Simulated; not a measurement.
Co, diamond: geometry optimisation

Method: DFT, PBE, plane waves (420 eV) with PAW, scalar-relativistic.

k-point mesh 11×11×11, Fermi-Dirac smearing 0.1 eV, no spin polarisation. Cell and atoms relax.

Starting structure:

```yaml
crystal:
  lattice:
    - [0.00000, 2.46343, 2.46343]
    - [2.46343, 0.00000, 2.46343]
    - [2.46343, 2.46343, 0.00000]
  atoms:
    - { symbol: Co, position: [0.12500, 0.12500, 0.12500] }
    - { symbol: Co, position: [0.87500, 0.87500, 0.87500] }
```

What cell does the relaxation end in?

Fd-3m with a = 4.925 Å; 14.93 Å³ per atom against 14.95 at the start (-0.1 %).

How much energy does the relaxation gain?

0.0 meV per atom.

Spin polarisation is off here; a magnetic state may lie lower.

Time and hardware: the PBE relaxation behind this (2 atoms in its input) needed 10 s (wall time) on one thread of Intel Xeon Platinum 8259CL (Skylake/Cascade Lake). The host was shared with other jobs. The program was a development build.
